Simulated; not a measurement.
## An O vacancy in cubic perovskite SrZrO3, 39 atoms, charge 0

All numbers come from an electronic-structure code (PAW, plane waves, no spin–orbit coupling) at the single k point (¼, ¼, ¼) without its symmetry partners. The atoms were relaxed with PBEsol in a fixed cell; other functionals are single points on those atoms unless said otherwise. The valence top and gap of the host come from its small cell on a dense mesh, with the band extrema sought between the mesh points, lined up by the mean potential, PBEsol gap 3.31 eV, HSE06 gap 4.90 eV.

Cell: a = 8.260 Å, b = 8.260 Å, c = 8.260 Å, α = 90.00°, β = 90.00°, γ = 90.00°.

Nearest atoms after relaxation, from the placed atom (for vacancies from the middle of the vacant sites): Zr at 2.10 Å, Zr at 2.11 Å, O at 2.70 Å, O at 2.71 Å, O at 2.72 Å, O at 2.75 Å, Sr at 2.80 Å, Sr at 2.82 Å.

Chemical potentials μ are those of reference phases of the elements at zero temperature by the same functional (the usual solids, diamond for C, grey Sn, and the molecules H2, N2, O2, F2, Cl2, Br2 and S8).

| functional | E(defect) − E(host) − Σ nμ + q·E_VBM (eV) | monopole (eV) | alignment (eV) | formation energy at E_F = VBM (eV) | moment (μB) | wall time, shared host |
| --- | --- | --- | --- | --- | --- | --- |
| PBEsol | 4.60 | 0.00 | 0.00 | 4.60 | 0 (no spin) | 62 s on 8 threads of Neoverse-V1 (relaxation) |

Problem. Estimate the formation energy and moment that HSE06 gives on these atoms.

Solution. 4.97 eV at E_F = VBM, moment 0 (no spin).

HSE06 one-electron levels near the gap (the ten most localised at most), from the host's valence top:

```csv
level (eV),spin,filling,atoms sharing it,element of the atom with most weight
3.36,both,2.00,7.2,Zr
```

All elements are taken at their own reference at once; growth conditions shift these energies, within the limits that competing phases set.

The ideal cubic host may itself distort, and that gain is in these energies.

One k point and a cell of this size can leave errors of several tenths of an eV in such numbers.
